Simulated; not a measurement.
**Structure optimisation: rhenium, bcc**

Method: DFT, revPBE, plane waves (420 eV) with PAW, scalar-relativistic. The PAW files were generated under PBE, with cores re-solved for the functional.

k-point mesh 14×14×14, Fermi-Dirac smearing 0.1 eV, no spin polarisation. Cell and atoms relax.

Starting structure:

```yaml
crystal:
  lattice:
    - [-1.5436774558, 1.5436774558, 1.5436774558]
    - [1.5436774558, -1.5436774558, 1.5436774558]
    - [1.5436774558, 1.5436774558, -1.5436774558]
  atoms:
    - { symbol: Re, position: [0.0, 0.0, 0.0] }
hamiltonian:
  xc: revpbe
  pseudopotentials:
    kind: paw
    paw:
      Re: "pseudopotentials/Re.paw"
basis:
  ecutwfc: 420
  fft_grid_basis: typed
kpoints:
  mp_grid: { grid: [14, 14, 14], shift: [0, 0, 0] }
magnetization:
  spin_polarized: false
scf:
  occupations: { method: fermi_dirac, width: 0.1 }
relax:
  max_steps: 60
  f_tol: 0.01
  cell: {}
```

Q: The pressure at the start is 12.2 GPa. By how much does the volume change?

A: From 14.71 to 15.21 Å³ per atom, 3.3 %. The final cell has a = 3.121 Å.

Q: How much energy does the relaxation gain?

A: 18.2 meV per atom.

Timing: the revPBE relaxation behind this needed 2.3 s on 2 threads of Arm Neoverse V2. The host was shared, so the time is rough. The program was a development build.
